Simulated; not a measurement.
**Two states of TiO**

```
Ti O
1.0
     2.25602    2.25602    0.00000
    -2.25602    2.25602    0.00000
     0.00000    0.00000    4.51203
Ti O
2 2
Direct
  0.00000 0.00000 0.00000
  0.50000 0.50000 0.50000
  0.00000 0.00000 0.50000
  0.50000 0.50000 0.00000
```

The numbers come from plane-wave PAW DFT: r2SCAN, 500 eV, 6×6×4 (shifted by 0, 0, 0.5 steps) k points, fermi-dirac occupations (width 0.0585 eV). Nothing was relaxed.

State A: Ti1 down, Ti2 up (collinear spin). State B: Ti1 up, Ti2 up (collinear spin).

**Question.** Compare the two self-consistent states.

**Answer.** State A is lower by 68.4 meV an atom at zero smearing.

| state | free energy (meV/atom) | largest moment in a small sphere (μB) | net moment (μB/cell) | gap on mesh (eV) | pressure (GPa) | largest force (eV/Å) |
| --- | --- | --- | --- | --- | --- | --- |
| A | 0.0 | 1.05 | 0.00 | metal | -21.4 | 0.00 |
| B | 68.2 | 0.60 | 1.67 | metal | -26.0 | 0.00 |

Origin: a known structure type with other elements, at an estimated volume, so it need not be a known compound. Caveats: the k mesh is coarse if the cell is a metal; atoms or cell far from equilibrium.

Of two timed runs behind this (inputs of 4 atoms), the shorter took 50 s of wall time and the longer 63 s, on one thread (processor not recorded). The program was a development build.
